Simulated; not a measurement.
Input, command and steps of a relaxation.

```yaml
crystal:
  lattice:
    - [4.4640694875, 0.0, 0.0]
    - [0.0, 4.4640694875, 0.0]
    - [0.0, 0.0, 4.4640694875]
  atoms:
    - { symbol: Ca, position: [0.0, 0.0, 0.0] }
    - { symbol: Zn, position: [0.5, 0.0, 0.0] }
    - { symbol: Zn, position: [0.0, 0.5, 0.0] }
    - { symbol: Zn, position: [0.0, 0.0, 0.5] }
basis:
  ecutwfc: 420
kpoints:
  mp_grid: { grid: [4, 4, 4] }
hamiltonian:
  xc: pbe
scf:
  occupations: { method: gaussian, width: 0.1 }
  lower_state_search: "off"
output:
  forces: true
  stress: true
  eigenvalues: true
relax:
  adjacent_minimum: "off"
  f_tol: 0.04
  max_steps: 70
  cell: { stress_tol: 0.4 }
```

```bash
dft run input.yaml --threads 1 --pin off --max-ram 2560MiB --backend cpu --events-out ev --progress --plain --runs-dir out
```

Theory: DFT PBE, scalar-relativistic, plane waves, PAW.

Of 14 frames 10 are shown, positions in Å and forces in eV/Å; the SCF threshold varies from step to step. Steps run on the plane waves of an earlier cell, with a Pulay correction in the pressure. The basis is chosen afresh for the last frame, the zero of the energies, and at times for earlier ones too; energy and pressure step there, also at an unchanged geometry. Here that happened at steps 6 (-111 meV/atom, 4.7 GPa), 11 (-15 meV/atom, 0.6 GPa); the frames before carry an error of that size.

```xyz
4
Lattice="4.4641 0.0000 0.0000 0.0000 4.4641 0.0000 0.0000 0.0000 4.4641" Properties=species:S:1:pos:R:3:forces:R:3 pbc="T T T" step=1 free_energy_over_end_meV_per_atom=1548.97 pressure_GPa=30.00
Ca    0.0000    0.0000    0.0000    0.0000    0.0000    0.0000
Zn    2.2320    0.0000    0.0000    0.0000    0.0000    0.0000
Zn    0.0000    2.2320    0.0000    0.0000    0.0000    0.0000
Zn    0.0000    0.0000    2.2320    0.0000    0.0000    0.0000
4
Lattice="4.6817 0.0000 0.0000 0.0000 4.6817 0.0000 0.0000 0.0000 4.6817" Properties=species:S:1:pos:R:3:forces:R:3 pbc="T T T" step=2 free_energy_over_end_meV_per_atom=1041.21 pressure_GPa=18.77
Ca    0.0000    0.0000    0.0000    0.0000    0.0000    0.0000
Zn    2.3408    0.0000    0.0000    0.0000    0.0000    0.0000
Zn    0.0000    2.3408    0.0000    0.0000    0.0000    0.0000
Zn    0.0000    0.0000    2.3408    0.0000    0.0000    0.0000
4
Lattice="5.1169 0.0000 0.0000 0.0000 5.1169 0.0000 0.0000 0.0000 5.1169" Properties=species:S:1:pos:R:3:forces:R:3 pbc="T T T" step=4 free_energy_over_end_meV_per_atom=461.74 pressure_GPa=6.50
Ca    0.0000    0.0000    0.0000    0.0000    0.0000    0.0000
Zn    2.5585    0.0000    0.0000    0.0000    0.0000    0.0000
Zn    0.0000    2.5585    0.0000    0.0000    0.0000    0.0000
Zn    0.0000    0.0000    2.5585    0.0000    0.0000    0.0000
4
Lattice="5.3346 0.0000 0.0000 0.0000 5.3346 0.0000 0.0000 0.0000 5.3346" Properties=species:S:1:pos:R:3:forces:R:3 pbc="T T T" step=5 free_energy_over_end_meV_per_atom=365.51 pressure_GPa=0.39
Ca    0.0000    0.0000    0.0000    0.0000    0.0000    0.0000
Zn    2.6673    0.0000    0.0000    0.0000    0.0000    0.0000
Zn    0.0000    2.6673    0.0000    0.0000    0.0000    0.0000
Zn    0.0000    0.0000    2.6673    0.0000    0.0000    0.0000
4
Lattice="5.5329 0.0000 0.0000 0.0000 5.5329 0.0000 0.0000 0.0000 5.5329" Properties=species:S:1:pos:R:3:forces:R:3 pbc="T T T" step=7 free_energy_over_end_meV_per_atom=143.81 pressure_GPa=3.23
Ca    0.0000    0.0000    0.0000    0.0000    0.0000    0.0000
Zn    2.7664    0.0000    0.0000    0.0000    0.0000    0.0000
Zn    0.0000    2.7664    0.0000    0.0000    0.0000    0.0000
Zn    0.0000    0.0000    2.7664    0.0000    0.0000    0.0000
4
Lattice="5.7505 0.0000 0.0000 0.0000 5.7505 0.0000 0.0000 0.0000 5.7505" Properties=species:S:1:pos:R:3:forces:R:3 pbc="T T T" step=8 free_energy_over_end_meV_per_atom=63.60 pressure_GPa=1.84
Ca    0.0000    0.0000    0.0000    0.0000    0.0000    0.0000
Zn    2.8753    0.0000    0.0000    0.0000    0.0000    0.0000
Zn    0.0000    2.8753    0.0000    0.0000    0.0000    0.0000
Zn    0.0000    0.0000    2.8753    0.0000    0.0000    0.0000
4
Lattice="6.0407 0.0000 0.0000 0.0000 6.0407 0.0000 0.0000 0.0000 6.0407" Properties=species:S:1:pos:R:3:forces:R:3 pbc="T T T" step=10 free_energy_over_end_meV_per_atom=23.40 pressure_GPa=-0.05
Ca    0.0000    0.0000    0.0000    0.0000    0.0000    0.0000
Zn    3.0203    0.0000    0.0000    0.0000    0.0000    0.0000
Zn    0.0000    3.0203    0.0000    0.0000    0.0000    0.0000
Zn    0.0000    0.0000    3.0203    0.0000    0.0000    0.0000
4
Lattice="6.0407 0.0000 0.0000 0.0000 6.0407 0.0000 0.0000 0.0000 6.0407" Properties=species:S:1:pos:R:3:forces:R:3 pbc="T T T" step=11 free_energy_over_end_meV_per_atom=8.18 pressure_GPa=0.53
Ca    0.0000    0.0000    0.0000    0.0000    0.0000    0.0000
Zn    3.0203    0.0000    0.0000    0.0000    0.0000    0.0000
Zn    0.0000    3.0203    0.0000    0.0000    0.0000    0.0000
Zn    0.0000    0.0000    3.0203    0.0000    0.0000    0.0000
4
Lattice="6.2209 0.0000 0.0000 0.0000 6.2209 0.0000 0.0000 0.0000 6.2209" Properties=species:S:1:pos:R:3:forces:R:3 pbc="T T T" step=13 free_energy_over_end_meV_per_atom=0.40 pressure_GPa=0.02
Ca    0.0000    0.0000    0.0000    0.0000    0.0000    0.0000
Zn    3.1105    0.0000    0.0000    0.0000    0.0000    0.0000
Zn    0.0000    3.1105    0.0000    0.0000    0.0000    0.0000
Zn    0.0000    0.0000    3.1105    0.0000    0.0000    0.0000
4
Lattice="6.2209 0.0000 0.0000 0.0000 6.2209 0.0000 0.0000 0.0000 6.2209" Properties=species:S:1:pos:R:3:forces:R:3 pbc="T T T" step=14 free_energy_over_end_meV_per_atom=0.00 pressure_GPa=0.01
Ca    0.0000    0.0000    0.0000    0.0000    0.0000    0.0000
Zn    3.1105    0.0000    0.0000    0.0000    0.0000    0.0000
Zn    0.0000    3.1105    0.0000    0.0000    0.0000    0.0000
Zn    0.0000    0.0000    3.1105    0.0000    0.0000    0.0000
```

The start puts this composition into another compound's structure type, which needn't suit it. The cell swells from 22.2 to 60.2 Å³ an atom, so the end can be far from any stable crystal. At the end the space group is Pm-3m (tolerance 0.05 Å).

Time: 25 s on 1 thread of Intel(R) Xeon(R) 6975P-C (Granite Rapids), with other jobs on the host, peak memory 0.51 GiB.

The k mesh is coarse.